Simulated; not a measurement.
Method: DFT PBE, scalar-relativistic, plane waves, PAW. Settings: cutoff 420 eV, Γ-centred meshes spaced at most about 0.3 Å⁻¹, and about 0.25 Å⁻¹ or finer for metals (2π included), Gaussian smearing. Cells run with spin keep no moment; the others have no spin polarisation.

Each guess is relaxed in cell and atoms at zero pressure, on a coarse mesh first where it starts far from rest and then on a converged one. The steps can't lower the symmetry of the start, but it can rise. Energies are static (0 K, no zero-point motion).

Two unrelaxed guesses for TiAl3:

A.

```yaml
crystal:
  lattice:
    - [1.86702, -3.17077, 0.00000]
    - [1.86702, 3.17077, 0.00000]
    - [0.00000, 0.00000, 4.97682]
  atoms:
    - { symbol: Ti, position: [0.00000, 0.00000, 0.50000] }
    - { symbol: Al, position: [0.50000, 0.50000, 0.68455] }
    - { symbol: Al, position: [0.50000, 0.50000, 0.31545] }
    - { symbol: Al, position: [0.50000, 0.50000, 0.00000] }
```

B.

```yaml
crystal:
  lattice:
    - [3.73593, 0.00000, 0.00000]
    - [0.00000, 3.73593, 0.00000]
    - [0.00000, 0.00000, 4.70265]
  atoms:
    - { symbol: Ti, position: [0.50000, 0.50000, 0.94382] }
    - { symbol: Al, position: [0.50000, 0.00000, 0.34544] }
    - { symbol: Al, position: [0.00000, 0.50000, 0.34544] }
    - { symbol: Al, position: [0.50000, 0.50000, 0.46399] }
```

**Question.** Where do they end, and which end is lower?

**Answer.** A ends lower, by 0.65 eV/atom. A: Cmmm at 14.7 Å³/atom → P4/mmm at 18.2 Å³/atom; B: P4mm at 16.4 Å³/atom → P4mm at 24.8 Å³/atom. Counting all near atoms (those within 1.25 times the shortest distance at each site; a slash parts the counts of unlike sites), the end of A has Ti 12, Al 6/9 and the end of B has Ti 5, Al 5/8. End of A. Conventional cell: a = 2.795 Å, c = 9.339 Å. Ti has 4 Ti at 2.79 Å and 8 Al at 2.82 Å; Al on a site of symmetry 4mm is surrounded by 5 Al at 2.66–2.79 Å and 4 Ti at 2.82 Å; Al on a site of symmetry 4/mmm has 6 Al at 2.66–2.79 Å. End of B. Conventional cell: a = 3.941 Å, c = 6.387 Å. Ti is surrounded by 5 Al at 2.67–2.74 Å; Al on a site of symmetry 2mm is surrounded by 2 Ti at 2.67 Å and 6 Al at 2.70–2.79 Å; around Al on a site of symmetry 4mm lie 4 Al at 2.70 Å and 1 Ti at 2.74 Å.

Ends held by symmetry can be saddle points. Neither end is the lowest form computed: that has Ti and Al ordered on fcc sites, space group I4/mmm (No. 139) and lies 0.34 eV/atom below the better end. Some structure types and database cells were kept out of the candidates from the start, so a known form may be missing.
